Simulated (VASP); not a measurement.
A run of VASP 6.6.1:

Contents of INCAR:

```
ALGO = Normal
DIPOL = 0.5 0.5 0.500
EDIFF = 1E-6
EDIFFG = -0.01
ENCUT = 520
GGA = PE
IBRION = 2
IDIPOL = 3
ISIF = 2
ISMEAR = 0
KPAR = 2
LASPH = True
LCHARG = False
LDIPOL = True
LREAL = False
LWAVE = False
NELM = 120
NSW = 90
PREC = Accurate
SIGMA = 0.03
```

Contents of KPOINTS:

```
k-points
0
Gamma
  7 7 1
```

File POSCAR:

```
MgSe
1.0
    3.8921703300      0.0000000000      0.0000000000
    0.0000000000      3.8921703300      0.0000000000
    0.0000000000      0.0000000000     13.2565400000
Mg Se
4 4
Direct
    0.0000000000      0.0000000000      0.1885861600
    0.5000000000      0.5000000000      0.3961953900
    0.0000000000      0.0000000000      0.6038046100
    0.5000000000      0.5000000000      0.8114138400
    0.5000000000      0.5000000000      0.1885861600
    0.0000000000      0.0000000000      0.3961953900
    0.5000000000      0.5000000000      0.6038046100
    0.0000000000      0.0000000000      0.8114138400
```

Potentials or basis: VASP PAW PBE potentials, release 64 (Mg, Se).

The run is started by

```bash
$ cat potpaw_PBE.64/Mg/POTCAR potpaw_PBE.64/Se/POTCAR > POTCAR
$ mpirun -np 2 vasp_std > vasp.out
```

Hardware: 2 MPI ranks on Intel(R) Xeon(R) Platinum 8259CL CPU @ 2.50GHz (Skylake/Cascade Lake) (shared host).

Q: How long does it take, and how much memory?

A: Run time: 4.4 min on 2 MPI ranks on Intel(R) Xeon(R) Platinum 8259CL CPU @ 2.50GHz (Skylake/Cascade Lake), with other jobs on the host, peak memory 0.29 GiB a rank. Counts: scf iterations 68, k points 10, ion steps 9.
